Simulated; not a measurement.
**OH3Br in 5 trial structures**

OH3Br was placed in 5 structures, borrowed from other compounds or built from prototypes, and relaxed with PBEsol and then r2SCAN+rVV10 in a plane-wave code, symmetry kept. Energies are static, from a final single point; gaps are the least over its mesh and special points. All cells are spin-unpolarised, without nuclear motion, and some may be hypothetical.

```json
{"start": "Cs3BrO type (No. 194)", "ends in": "P6_3/mmc", "volume (Å³/atom)": "9.99", "energy, r2SCAN+rVV10 (meV/atom)": "413", "gap, r2SCAN+rVV10 (eV)": "0.11", "shaken (PBEsol)": "not tested"}
{"start": "Ba3NaN type (No. 194)", "ends in": "P6_3/mmc", "volume (Å³/atom)": "9.99", "energy, r2SCAN+rVV10 (meV/atom)": "413", "gap, r2SCAN+rVV10 (eV)": "0.11", "shaken (PBEsol)": "not tested"}
{"start": "Mn3GeC type (No. 140)", "ends in": "I4/mcm", "volume (Å³/atom)": "8.43", "energy, r2SCAN+rVV10 (meV/atom)": "506", "gap, r2SCAN+rVV10 (eV)": "0.77", "shaken (PBEsol)": "not tested"}
{"start": "Ca3SiO type (No. 74)", "ends in": "Imma", "volume (Å³/atom)": "9.84", "energy, r2SCAN+rVV10 (meV/atom)": "120", "gap, r2SCAN+rVV10 (eV)": "0.17", "shaken (PBEsol)": "not tested"}
{"start": "V3AsC type (No. 63)", "ends in": "Cmcm", "volume (Å³/atom)": "10.45", "energy, r2SCAN+rVV10 (meV/atom)": "0", "gap, r2SCAN+rVV10 (eV)": "2.32", "shaken (PBEsol)": "not tested"}
```
Energies count from the lowest cell; the last column tells what a randomly displaced small cell does when relaxed without symmetry, which tests only the distortions that fit it.

Of the symmetric cells the lowest is the one started from V3AsC type (No. 63), which ends in Cmcm (No. 63), 120 meV an atom below the next (Ca3SiO type (No. 74)). Other structures, not tried here, could lie lower.

The start from Ba3NaN type (No. 194) relaxes into the same structure as Cs3BrO type (No. 194).

The cells in order of energy (the first three):
- V3AsC type (No. 63): Cmcm, 10.45 Å³ an atom. Around H lie 1 Br at 1.58 Å; around H lie 2 O at 1.20 Å; around Br lie 2 H at 1.58 Å; around O lie 2 H at 1.20 Å.
- Ca3SiO type (No. 74): Imma, 9.84 Å³ an atom. H has 1 Br at 1.43 Å; H has 2 O at 1.43 Å; Br has 1 H at 1.43 Å and 2 Br at 2.79 Å; O has 4 H at 1.43 Å.
- Cs3BrO type (No. 194): P6_3/mmc, 9.99 Å³ an atom. Around H lie 2 O at 1.37 Å and 2 H at 1.45 Å and 4 Br at 2.67–3.04 Å; around Br lie 12 H at 2.67–3.04 Å; around O lie 6 H at 1.37 Å.

The lowest symmetric cell:
```
H Br O
1.0
     1.58894   -6.84410    0.00000
     1.58894    6.84410    0.00000
     0.00000    0.00000    4.80432
H Br O
6 2 2
Direct
  0.92421 0.07579 0.44960
  0.50365 0.49635 0.25000
  0.49635 0.50365 0.75000
  0.92421 0.07579 0.05040
  0.07579 0.92421 0.94960
  0.07579 0.92421 0.55040
  0.83220 0.16780 0.25000
  0.16780 0.83220 0.75000
  0.50000 0.50000 0.50000
  0.50000 0.50000 0.00000
```

The runs are scalar-relativistic, without spin-orbit coupling.

Gaps or overlaps of about a tenth of an eV are at the limit of these meshes: between the points read a gap can be smaller or closed.

Wall-clock times with 10 atoms in the input: r2SCAN+rVV10 single point (5 runs), 5.5 to 27 s each; r2SCAN+rVV10 relaxation (5 runs), 19 to 87 s each; PBEsol relaxation (5 runs), 11 to 82 s each. They ran on 4 threads of Arm Neoverse V1. Launch command: `dft run input.yaml --threads 4 --pin off --max-ram 4608MiB --backend cpu --events-out ev --progress --plain --runs-dir out`. Each time covers all that its run computed. The hosts were shared with other jobs. The program was a development build.
